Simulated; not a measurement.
Level of theory: DFT PBE, scalar-relativistic, plane waves, PAW. Settings: cutoff 420 eV, Γ-centred meshes spaced at most about 0.3 Å⁻¹, and about 0.25 Å⁻¹ or finer for metals (2π included), Gaussian smearing. No spin polarisation.

Each guess is relaxed in cell and atoms at zero pressure, on a coarse mesh first where it starts far from rest and then on a converged one. The steps can't lower the symmetry of the start, but it can rise. Energies are static (0 K, no zero-point motion).

Two unrelaxed guesses for Sc₂AlAs₃:

A.

```
CELL_PARAMETERS angstrom
4.28698 0.00000 0.00000
0.00000 4.28698 0.00000
0.00000 0.00000 7.90173
ATOMIC_POSITIONS crystal
Sc 0.50000 0.50000 0.20816
Sc 0.50000 0.50000 0.79184
Al 0.00000 0.00000 0.00000
As 0.50000 0.00000 0.00000
As 0.00000 0.50000 0.00000
As 0.50000 0.50000 0.50000
```

B.

```
CELL_PARAMETERS angstrom
4.07274 0.00000 0.00000
-2.03637 3.52710 0.00000
0.00000 0.00000 9.61235
ATOMIC_POSITIONS crystal
Sc 0.66667 0.33333 0.20418
Sc 0.66667 0.33333 0.79582
Al 0.33333 0.66667 0.00000
As 0.16378 0.83622 0.50000
As 0.16378 0.32755 0.50000
As 0.67245 0.83622 0.50000
```

Question: Where do they end, and which end is lower?

Answer: A ends lower, by 218 meV/atom. A: P4/mmm at 24.2 Å³/atom → P4/mmm at 32.7 Å³/atom; B: P-6m2 at 23.0 Å³/atom → P-6m2 at 23.4 Å³/atom. Counting As atoms around Al and Sc (those within 1.25 times the shortest such distance or 1.15 times the sum of covalent radii, 1.27 where that leaves under three; a plus sign parts nearer from farther groups; the shortest distance is added where it exceeds 1.18 times the sum of covalent radii), the end of A has Sc 1+4, Al 4 and the end of B has Sc 6, Al 6 from 3.3 Å. End of A. Conventional cell: a = 4.983 Å, c = 7.908 Å. Around Sc lie 1 As at 2.47 Å, 4 As at 2.90 Å and 1 Sc at 2.97 Å; Al has 4 As at 2.49 Å; As on a site of symmetry mmm has 2 Al at 2.49 Å and 4 Sc at 2.90 Å; 1 more site not described. End of B. Conventional cell: a = 5.280 Å, c = 5.826 Å. Sc has 2 Sc at 2.85–2.97 Å, 6 As at 3.00 Å and 3 Al at 3.39 Å; around Al lie 6 As at 3.28 Å and 6 Sc at 3.39 Å; around As lie 4 As at 2.62–2.66 Å, 4 Sc at 3.00 Å and 2 Al at 3.28 Å.

Ends held by symmetry can be saddle points. Neither end is the lowest form computed: that has space group P-4m2 (No. 115) and lies 0.54 eV/atom below the better end. Some candidate types were left out of the draw beforehand, so a known form may be missing.
